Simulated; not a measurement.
# How far is PAW off for HgS?

```
Hg S
1.0
     0.00000    2.78316    2.78316
     2.78316    0.00000    2.78316
     2.78316    2.78316    0.00000
Hg S
1 1
Direct
  0.00000 0.00000 0.00000
  0.50000 0.50000 0.50000
```

Atoms are numbered in the order listed.

The cell was built from the rocksalt type and relaxed in the same program, and has space group Fm-3m; it needn't be a known or the stable phase.

Spin–orbit coupling is left out, though it moves levels of the heavy atoms by tenths of an eV or more.

All numbers are computed: DFT, LDA, PAW with the program's default frozen-core files, scalar-relativistic; DFT, LDA, all-electron LAPW, scalar-relativistic.

For PAW: a Γ-centred 14×14×14 k mesh, Fermi–Dirac smearing of 0.05 eV, cutoff 420 eV, no spin polarisation; the PAW files were made with PBE, and the program remakes their frozen cores for this functional. LAPW targets a basis error of 0.5 meV/atom. The runs share mesh, smearing and spin set-up. Plane-wave (PAW) pressures include the program's estimate of the Pulay term.

Stress and pressure are positive in compression.

Levels count from the Fermi level.

PAW results:

```tsv
quantity	PAW
pressure (GPa)	-6.61
highest filled level at U (eV)	-1.466
lowest empty level at U (eV)	0.751
highest filled level at X (eV)	-1.787
lowest empty level at X (eV)	6.602
highest filled level at K (eV)	-1.466
lowest empty level at K (eV)	0.751
```

(1) What does full-potential LAPW give for the same quantities?

## Answers

(1) 
```json
{"quantity": "pressure (GPa)", "LAPW": "-6.60"}
{"quantity": "highest filled level at U (eV)", "LAPW": "-1.466"}
{"quantity": "lowest empty level at U (eV)", "LAPW": "0.750"}
{"quantity": "highest filled level at X (eV)", "LAPW": "-1.789"}
{"quantity": "lowest empty level at X (eV)", "LAPW": "6.602"}
{"quantity": "highest filled level at K (eV)", "LAPW": "-1.466"}
{"quantity": "lowest empty level at K (eV)", "LAPW": "0.750"}
```

Cost: of two timed runs behind this (inputs of 2 atoms), the shorter took 6.4 s of wall time and the longer 27 s, on one thread (processor not recorded). The program was a development build.
